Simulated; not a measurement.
# Structure optimisation: sodium, diamond

Computed with DFT, RPBE, plane waves (420 eV) with PAW, scalar-relativistic. The PAW files were generated under PBE, with cores re-solved for the functional.

k-point mesh 8×8×8, Fermi-Dirac smearing 0.1 eV, no spin polarisation. Cell and atoms relax.

Starting structure:

```yaml
crystal:
  lattice:
    - [0.0, 3.7061924832, 3.7061924832]
    - [3.7061924832, 0.0, 3.7061924832]
    - [3.7061924832, 3.7061924832, 0.0]
  atoms:
    - { symbol: Na, position: [0.125, 0.125, 0.125] }
    - { symbol: Na, position: [0.875, 0.875, 0.875] }
hamiltonian:
  xc: rpbe
  pseudopotentials:
    kind: paw
    paw:
      Na: "pseudopotentials/Na.paw"
basis:
  ecutwfc: 420
  fft_grid_basis: typed
kpoints:
  mp_grid: { grid: [8, 8, 8], shift: [0, 0, 0] }
magnetization:
  spin_polarized: false
scf:
  occupations: { method: fermi_dirac, width: 0.1 }
relax:
  max_steps: 60
  f_tol: 0.01
  cell: {}
```

Q: The pressure at the start is 0.5 GPa. By how much does the volume change?

A: From 50.91 to 58.59 Å³ per atom, 15.1 %. The final cell has a = 7.768 Å.

Q: How much energy does the relaxation gain?

A: 10.1 meV per atom.

Run time: the RPBE relaxation behind this (2 atoms in its input) took 4.9 s of wall time on 2 threads (processor not recorded). The program was a development build.
